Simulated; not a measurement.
# Kick test of a cell of CaH₂O₂

The structure comes from a generated guess, relaxed at this level; another structure or a mixture of phases may lie lower.

Level of theory: DFT PBE, scalar-relativistic, plane waves, PAW. Cutoff 420 eV; k points 6×6×1 on the computed 5-atom cell (Γ-centred); Gaussian smearing, width 0.02 eV; no spin polarisation.

The cell below (5 atoms, layer group p-3m1 (No. 72)) is relaxed within its symmetry. Only a and b repeat, and vacuum parts the sheet from its images along c.

```
CELL_PARAMETERS angstrom
3.63054 0.00000 0.00000
-1.81527 3.14414 0.00000
0.00000 0.00000 32.16049
ATOMIC_POSITIONS crystal
Ca 0.00000 0.00000 0.29539
H 0.66667 0.33333 0.36069
H 0.33333 0.66667 0.23010
O 0.33333 0.66667 0.26016
O 0.66667 0.33333 0.33063
```

For the test a repeat of it with 10 atoms (edges 7.26, 3.63 Å) was strained at random (σ = 1.5 % a component), the atoms were moved at random (σ = 0.10 Å), and all was relaxed again on a coarse 4×4×1 mesh (in the run’s order of axes) with 0.10 eV smearing, with no symmetry imposed.

Question: Is the structure stable against such a distortion?

Answer: It returns, within 1 meV/atom of the unmoved cell on that mesh and with the same symmetry when read at 0.1 Å (P2_1/m at 0.01 Å, so small strains and shifts remain). So it is stable against the distortions that fit this cell and that this random move excites. Modes that don't fit the cell aren't tested.

Wall-clock times, where recorded: PBE single point (10 atoms), 5.3 s; PBE cell relaxation (2 runs, 5 to 10 atoms), 5.8 to 70 s each. They ran on one thread of AMD EPYC 9R45 (Zen 5). Launch command: `dft run input.yaml --threads 1 --pin off --max-ram 2048MiB --backend cpu --events-out ev --progress --plain --runs-dir out`. This isn't a like-for-like benchmark. The hosts were shared, so the times are rough. The program was a development build.
